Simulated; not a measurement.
Density of states of a LiCaGaSi cell (elements on a bcc lattice, relaxed), per eV and atom, broadened by Gaussian smearing of width 0.1 eV and averaged over bins of 0.4 eV, from 8 eV under the Fermi level at most up to where the solved bands end.

These are results of DFT PBE, scalar-relativistic, plane waves, PAW, not measurements.

Plane waves to 420 eV, a k mesh through Γ of 6×5×5 on the computed 16-atom cell and Gaussian smearing (0.10 eV); no spin polarisation.

```yaml
crystal:
  lattice:
    - [6.02594, 0.19569, 1.39840]
    - [0.19908, 7.37950, 0.46513]
    - [1.38638, 0.48341, 8.05222]
  atoms:
    - { symbol: Li, position: [0.81666, 0.87860, 0.32363] }
    - { symbol: Li, position: [0.11290, 0.41083, 0.88136] }
    - { symbol: Li, position: [0.46221, 0.58237, 0.54272] }
    - { symbol: Li, position: [0.79324, 0.73401, 0.96316] }
    - { symbol: Si, position: [0.51537, 0.97505, 0.16495] }
    - { symbol: Si, position: [0.50683, 0.52238, 0.93348] }
    - { symbol: Si, position: [0.38540, 0.67137, 0.24002] }
    - { symbol: Si, position: [0.23981, 0.75214, 0.84195] }
    - { symbol: Ca, position: [0.16680, 0.95835, 0.54451] }
    - { symbol: Ca, position: [0.64116, 0.31412, 0.24117] }
    - { symbol: Ca, position: [0.99240, 0.45631, 0.53858] }
    - { symbol: Ca, position: [0.52344, 0.13418, 0.80946] }
    - { symbol: Ga, position: [0.97594, 0.06003, 0.95051] }
    - { symbol: Ga, position: [0.05742, 0.57582, 0.15769] }
    - { symbol: Ga, position: [0.14515, 0.18835, 0.19595] }
    - { symbol: Ga, position: [0.67784, 0.77654, 0.67241] }
```

```csv
E − E_F (eV),total,Si 3p,Ga 4p,Ga 4s,Si 3s
-7.85,0.182,0.031,0.017,0.060,0.053
-7.45,0.149,0.031,0.012,0.056,0.031
-7.05,0.211,0.049,0.018,0.080,0.045
-6.65,0.141,0.026,0.019,0.042,0.042
-6.25,0.177,0.032,0.025,0.049,0.058
-5.85,0.216,0.048,0.024,0.076,0.053
-5.45,0.217,0.044,0.029,0.082,0.041
-5.05,0.214,0.038,0.032,0.086,0.037
-4.65,0.077,0.015,0.014,0.028,0.013
-4.25,0.188,0.042,0.036,0.061,0.031
-3.85,0.102,0.045,0.021,0.014,0.009
-3.45,0.299,0.164,0.065,0.014,0.009
-3.05,0.394,0.197,0.112,0.021,0.015
-2.65,0.343,0.156,0.112,0.017,0.011
-2.25,0.436,0.192,0.149,0.021,0.011
-1.85,0.516,0.219,0.180,0.028,0.013
-1.45,0.395,0.168,0.137,0.017,0.009
-1.05,0.443,0.164,0.156,0.018,0.011
-0.65,0.460,0.131,0.176,0.016,0.015
-0.25,0.375,0.088,0.143,0.014,0.016
0.15,0.315,0.063,0.107,0.013,0.014
0.55,0.408,0.079,0.118,0.017,0.021
0.95,0.549,0.093,0.128,0.022,0.028
```

The columns after the total are the largest Löwdin projections on the valence shells of the potentials, so they needn't add up, and the weight of a shell that a potential lacks goes to other orbitals. The cell has no gap on the mesh.

Cost: 2 runs of about 10 core-minutes in all (earlier runs that led there not counted), on Intel Xeon 6975P-C (Granite Rapids) (shared hosts).